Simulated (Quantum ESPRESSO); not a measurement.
Runs of Quantum ESPRESSO 7.5 on AgAu. It takes space group P4/mmm (No. 123, tetragonal). Conventional cell: a = 3.057 Å, b = 3.057 Å, c = 4.295 Å, α = 90.00°, β = 90.00°, γ = 90.00°. Around Ag (site symmetry 4/mmm) lie 8 Au at 3.05 Å and 4 Ag at 3.06 Å. Au (site symmetry 4/mmm) has 8 Ag at 3.05 Å and 4 Au at 3.06 Å as nearest neighbours. The cell was built by a generator and needn't be a form met in nature.

| task | level | potentials or basis | cell | k mesh | cutoff (eV) | smearing | mixing beta | ASE optimiser | dos occupations | mixing mode | other keys | mesh quality | gap on the mesh (eV) | pressure (GPa) |
| --- | --- | --- | --- | --- | --- | --- | --- | --- | --- | --- | --- | --- | --- | --- |
| band structure | revPBE+D3(BJ) | PseudoDojo 0.4 SR PBE stringent | as given | 9 × 9 × 6 | 1116 | gaussian 0.1 eV | 0.1 | - | - | - | mixing_beta = 0.1 | not flagged | none | -14.6 |
| relaxation of cell and atoms | BLYP+D3M(BJ) | GBRV 1.5 LDA | relaxed | 6 × 6 × 4 | 612 | gaussian 0.05 eV | 0.5 | LBFGS | - | - | - | coarse | none | 0.1 |
| projected density of states | RPBE+D3(BJ) | GBRV 1.5 LDA | as given | 9 × 9 × 6 | 612 | gaussian 0.136 eV | 0.5 | - | tetrahedra_opt | local-TF | mixing_mode = local-TF | not flagged | none | -35.3 |
| single point | PBE | SSSP 1.3 efficiency PBE | as given | 9 × 9 × 6 | 816 | fermi-dirac 0.05 eV | 0.5 | - | - | - | - | not flagged | none | (a) |

Alike in all rows: no spin polarisation.

Question: Fill in the values left out.

Answer: (a) -9.8.

Caveats: some runs use coarse meshes; the potentials were made for another functional, which shifts forces and pressure (some runs); pairwise dispersion overbinds metals, which lowers pressure and volume (some runs); spin-orbit coupling is left out, which moves the levels of the heavy elements (some runs); the pressure on the cell as given is tens of GPa (some runs).

A k mesh can miss the band edges, and the runs leave out spin-orbit coupling on Ag, Au.

A gap of «none» marks a metal or a gap under the smearing width.

The runs don't all hold the same shells in valence.

Cost: 4 timed runs behind this (inputs of 2 atoms) needed 24 s to 2.1 min of wall time each, on one thread of AMD EPYC 9R14 (Zen 4). For example: PBE single point, 24 s; revPBE+D3(BJ) band structure, 63 s. Each time covers all that its run computed. The hosts were shared with other jobs, which can slow a run.
